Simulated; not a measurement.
**Relaxing zinc (simple cubic)**

These are results of an electronic-structure code, DFT, revPBE, plane waves (420 eV) with PAW, scalar-relativistic, not measurements. The PAW files were generated under PBE, with cores re-solved for the functional.

k-point mesh 12×12×12, Fermi-Dirac smearing 0.1 eV, no spin polarisation. Cell and atoms relax.

Starting structure:

```xyz
1
Lattice="2.5421 0.0000 0.0000 0.0000 2.5421 0.0000 0.0000 0.0000 2.5421" Properties=species:S:1:pos:R:3 pbc="T T T"
Zn    0.0000    0.0000    0.0000
```

Question: What cell does the relaxation end in?

Answer: Pm-3m with a = 2.662 Å; 18.87 Å³ per atom against 16.43 at the start (14.9 %).

Question: How much energy does the relaxation gain?

Answer: 54.9 meV per atom.

Path of the relaxation (the plane waves are chosen anew near the end, which can shift the energy a little):

| step | E − E(final) (meV/atom) | V (Å³/atom) | P (GPa) | max force (eV/Å) |
| --- | --- | --- | --- | --- |
| 0 | 54.88 | 16.427 | 8.38 | 0.000 |
| 1 | 13.94 | 17.573 | 3.61 | 0.000 |
| 2 | 1.76 | 18.552 | 0.75 | 0.000 |
| 3 | 1.24 | 18.869 | 0.01 | 0.000 |
| 4 | 0.00 | 18.869 | -0.04 | 0.000 |

The revPBE relaxation behind this took 3.1 s of wall time on 2 threads of Intel Xeon Platinum 8259CL (Skylake/Cascade Lake). The host was shared, so the time is rough. The program was a development build.
